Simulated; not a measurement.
All numbers below come from an electronic-structure code, DFT PBE, scalar-relativistic, plane waves, PAW. All cells share a 420 eV cutoff and Γ-centred k meshes spaced at most about 0.3 Å⁻¹ (about 0.25 or finer for metals, 2π included). No spin polarisation.

Temperature and zero-point effects are left out.

Two relaxed structures of Be₂ZnTe₅:

A.

```cif
data_structure
_symmetry_space_group_name_H-M 'P3m1'
_symmetry_Int_Tables_number 156
_cell_length_a 4.0843
_cell_length_b 4.0843
_cell_length_c 15.0091
_cell_angle_alpha 90.000
_cell_angle_beta 90.000
_cell_angle_gamma 120.000
_cell_volume 216.83
loop_
_atom_site_label
_atom_site_type_symbol
_atom_site_symmetry_multiplicity
_atom_site_Wyckoff_symbol
_atom_site_fract_x
_atom_site_fract_y
_atom_site_fract_z
_atom_site_occupancy
Be1 Be 1 a 0.00000 0.00000 0.19712 1
Be2 Be 1 c 0.66667 0.33333 0.65906 1
Zn1 Zn 1 b 0.33333 0.66667 0.42494 1
Te1 Te 1 a 0.00000 0.00000 0.03040 1
Te2 Te 1 b 0.33333 0.66667 0.24675 1
Te3 Te 1 c 0.66667 0.33333 0.49556 1
Te4 Te 1 a 0.00000 0.00000 0.71188 1
Te5 Te 1 b 0.33333 0.66667 0.89529 1
```

B.

```cif
data_structure
_symmetry_space_group_name_H-M 'P-4m2'
_symmetry_Int_Tables_number 115
_cell_length_a 4.0408
_cell_length_b 4.0408
_cell_length_c 13.8215
_cell_angle_alpha 90.000
_cell_angle_beta 90.000
_cell_angle_gamma 90.000
_cell_volume 225.68
loop_
_atom_site_label
_atom_site_type_symbol
_atom_site_symmetry_multiplicity
_atom_site_Wyckoff_symbol
_atom_site_fract_x
_atom_site_fract_y
_atom_site_fract_z
_atom_site_occupancy
Be1 Be 2 f 0.50000 0.50000 0.22147 1
Zn1 Zn 1 a 0.00000 0.00000 0.00000 1
Te1 Te 2 g 0.50000 0.00000 0.32279 1
Te2 Te 2 g 0.00000 0.50000 0.12159 1
Te3 Te 1 d 0.00000 0.00000 0.50000 1
```

Question: Which is lower in energy, and by how much?

Answer: B is lower, by 47 meV/atom. A has space group P3m1 (No. 156), 27.1 Å³/atom and no gap on its mesh; B has space group P-4m2 (No. 115), 28.2 Å³/atom and no gap. Counting Te atoms around Be and Zn (those within 1.25 times the shortest such distance or 1.15 times the sum of covalent radii, 1.27 where that leaves under three), A and B both have Be 4, Zn 4. Both come from invented guesses. The lowest form computed isn't among them: it has space group I4/m (No. 87), 25.5 Å³/atom and lies 22 meV/atom below the best shown.

Weakly bound directions are ill-defined at this level, which has no dispersion term (P3m1), and this can change margins and order among such cells. Spin–orbit coupling, which can matter for Te, is left out. Cells relaxed within their symmetry can be saddle points. Some types were kept out of the candidates beforehand, so the set may lack a known form.
